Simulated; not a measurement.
**5 guesses for SrAl₃O₂ and where they end**

The calculation used an electronic-structure code, DFT PBE, scalar-relativistic, plane waves, PAW. Settings: cutoff 420 eV, Γ-centred meshes spaced at most about 0.3 Å⁻¹, and about 0.25 Å⁻¹ or finer for metals (2π included), Gaussian smearing. No spin polarisation in the final relaxations.

Each guess was relaxed in cell and atoms at zero pressure, within the symmetry of its start. These are static total energies at zero pressure. Coordination counts O atoms around Al and Sr (those within 1.25 times the shortest such distance or 1.15 times the sum of covalent radii; the shortest distance is added where it is long for a bond; a slash parts the counts of unlike sites).

```tsv
guess	made from	start group	V start (Å³/atom)	end group	V end (Å³/atom)	coordination at the end	gap on mesh (eV)	E over the lowest end (meV/atom)
1	random cell	P6mm	15.9	?	?	?	?	?
2	LaAl3Pd2 type	P6/mmm	16.4	P6/mmm	15.2	Sr 6, Al 4 from 2.4 Å	0	411
3	Li3LaBi2 type	P-3m1	18.5	P-3m1	14.0	Sr 6, Al 3/6 from 3.6 Å	0	0
4	CeGa2Ni3 type	Cmmm	14.5	Cmmm	16.0	Sr 8 from 3.7 Å, Al 4/4 from 3.4 Å	0	267
5	random cell	P6/mmm	17.4	P6/mmm	17.3	Sr 12 from 3.9 Å, Al 4 from 2.4 Å	0	985
```

Guess 1 as it starts:

Space group P6mm (No. 183). a = 4.412 Å, b = 4.412 Å, c = 5.677 Å, α = 90.00°, β = 90.00°, γ = 120.00°
```tsv
atom	site	symmetry	x	y	z
Sr	1a	6mm	0.0000	0.0000	0.0947
Al	3c	2mm	0.5000	0.0000	0.4385
O	2b	3m.	0.3333	0.6667	0.9378
```

Problem. Fill in the missing row: what does this guess relax into, and where does it rank?

Solution. It ends in space group P6mm (No. 183), with a = 5.213 Å, c = 5.039 Å, 19.8 Å³/atom and no gap. It lies 56 meV/atom over the lowest end, above guess 3 and below guess 4. Counting O atoms around Al and Sr, this end has Sr 6 from 3.4 Å, Al 2 and the lowest (guess 3) has Sr 6, Al 3/6 from 3.6 Å.

```
CELL_PARAMETERS angstrom
5.21341 0.00000 0.00000
-2.60671 4.51495 0.00000
0.00000 0.00000 5.03858
ATOMIC_POSITIONS crystal
Sr 0.00000 0.00000 0.09491
Al 0.50000 0.00000 0.54478
Al 0.00000 0.50000 0.54478
Al 0.50000 0.50000 0.54478
O 0.33333 0.66667 0.77832
O 0.66667 0.33333 0.77832
```

The zero of energy is the elements' standard structures at the same level (O₂ as a molecule); no fitted shifts are applied.

Problem. Is the lowest end bound against the elements?

Solution. Yes: its formation energy is −1.24 eV/atom. A negative formation energy is needed for stability but isn't enough: competing phases decide.

In P-3m1, P6mm, Cmmm, P6/mmm at 15.2 Å³/atom, P6/mmm at 17.3 Å³/atom an odd number of electrons in the primitive cell allows no gap without spin; a larger cell or a magnetic state could open one. A magnetic state wasn't ruled out in cells without spin, among them P6mm, P6/mmm at 17.3 Å³/atom. Cells relaxed within their symmetry can be saddle points. A lower structure may well exist outside this small set. Some types were kept out of the candidates beforehand, so the set may lack a known form.

Time and hardware: 5 of the runs behind this (PBE cell relaxation; inputs of 6 atoms) took 35 s to 3.5 min of wall time each (median 72 s), on one thread of Intel Xeon at 2.7 GHz. Launch command: `dft run input.yaml --threads 1 --pin off --max-ram 2560MiB --backend cpu --events-out ev --progress --plain --runs-dir out`. The hosts were shared with other jobs. The program was a development build.
